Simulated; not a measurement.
## Sn2PbO2: competing structures

These are results of an electronic-structure code, DFT PBE, scalar-relativistic, plane waves, PAW, not measurements. Settings: cutoff 420 eV, Γ-centred meshes spaced at most about 0.3 Å⁻¹, and about 0.25 Å⁻¹ or finer for metals (2π included), Gaussian smearing. No spin polarisation.

The zero of energy is the elements' standard structures at the same level (O₂ as a molecule); no fitted shifts are applied. The references include grey tin.

All energies are static (0 K, no zero-point motion). Larger cells and other orderings weren't all tried, so the list isn't exhaustive. No dispersion correction is applied, so the spacing and binding between layers, chains or molecules are poorly described (P3m1, P-3m1), and this can change margins and order among such cells. These runs have no spin–orbit coupling, which can matter for Pb.

Invented guesses were relaxed alike, and ends that match in structure were merged. ΔE counts from the first row. Coordination counts O atoms around Pb and Sn (those within 1.25 times the shortest such distance or 1.15 times the sum of covalent radii, 1.27 where that leaves under three; the shortest distance is added where it exceeds 1.18 times the sum of covalent radii; a slash parts the counts of unlike sites). The ends were matched against large subsets of the Crystallography Open Database and the Materials Project, so a missing match doesn't prove that a structure is unreported.

| # | reached from | type and space group | atoms | Å³/atom | coordination | ΔE (meV/atom) | gap on mesh (eV) | in databases |
| --- | --- | --- | --- | --- | --- | --- | --- | --- |
| 1 | random cell | P3m1 (No. 156) | 5 | 23.0 | Sn 4, Pb 4 from 4.2 Å | 0 | 0.00 | no match |
| 2 | Tb2SO2 type (P-3m1) | P-3m1 (No. 164) | 5 | 21.5 | Sn 4, Pb 6 from 4.3 Å | 33 | 0.00 | no match |
| 3 | random cell | P6/mmm (No. 191) | 5 | 19.4 | Sn 2, Pb 6 from 2.9 Å | 257 | 0.00 | no match |
| 4 | Dy2InNi2 type (Cmmm) | Cmmm (No. 65) | 5 | 20.2 | Sn 4, Pb 8 from 3.8 Å | 274 | 0.00 | no match |
| 5 | random cell | P4/mmm (No. 123) | 5 | 22.4 | Sn 2/8 from 3.2 Å, Pb 8 from 3.6 Å | 805 | 0.00 | no match |

The lowest: Space group P3m1 (No. 156), trigonal, a = 3.746 Å, c = 9.456 Å. Sn on its first site has 4 O at 2.20–2.26 Å and 1 Pb at 3.10 Å; Sn on its second site is surrounded by 4 O at 2.29–2.30 Å; around Pb lies 1 Sn at 3.10 Å; O on its first site has 4 Sn at 2.20–2.29 Å and 3 O at 2.67 Å; around O on its second site lie 4 Sn at 2.26–2.30 Å and 3 O at 2.67 Å. Its energy over the elements is −0.80 eV/atom. Whether it is stable depends on the other phases of the system, which aren't compared here. An observed structure of this formula, if there is one, may be missing.

Space group P3m1 (No. 156). a = 3.746 Å, b = 3.746 Å, c = 9.456 Å, α = 90.00°, β = 90.00°, γ = 120.00°
| atom | site | symmetry | x | y | z |
| --- | --- | --- | --- | --- | --- |
| Sn | 1a | 3m. | 0.0000 | 0.0000 | 0.6443 |
| Sn | 1c | 3m. | 0.6667 | 0.3333 | 0.3331 |
| Pb | 1a | 3m. | 0.0000 | 0.0000 | 0.9726 |
| O | 1a | 3m. | 0.0000 | 0.0000 | 0.4115 |
| O | 1c | 3m. | 0.6667 | 0.3333 | 0.5762 |

The second: Space group P-3m1 (No. 164), trigonal, a = 3.729 Å, c = 8.910 Å. Sn has 4 O at 2.22–2.27 Å, 9 Sn at 3.66–3.73 Å and 3 Pb at 3.67 Å; Pb is surrounded by 6 Sn at 3.67 Å and 6 Pb at 3.73 Å; around O lie 4 Sn at 2.22–2.27 Å and 3 O at 2.62 Å. Counting O atoms around Pb and Sn, the first has Sn 4, Pb 4 from 4.2 Å and the second has Sn 4, Pb 6 from 4.3 Å. Cells relaxed within their symmetry can be saddle points.

```cif
data_structure
_symmetry_space_group_name_H-M 'P-3m1'
_symmetry_Int_Tables_number 164
_cell_length_a 3.7291
_cell_length_b 3.7291
_cell_length_c 8.9101
_cell_angle_alpha 90.000
_cell_angle_beta 90.000
_cell_angle_gamma 120.000
_cell_volume 107.31
loop_
_atom_site_label
_atom_site_type_symbol
_atom_site_symmetry_multiplicity
_atom_site_Wyckoff_symbol
_atom_site_fract_x
_atom_site_fract_y
_atom_site_fract_z
_atom_site_occupancy
Sn1 Sn 2 d 0.66667 0.33333 0.66598 1
Pb1 Pb 1 a 0.00000 0.00000 0.00000 1
O1 O 2 d 0.66667 0.33333 0.41636 1
```

Some candidate types were left out of the draw beforehand, so a known form may be missing.
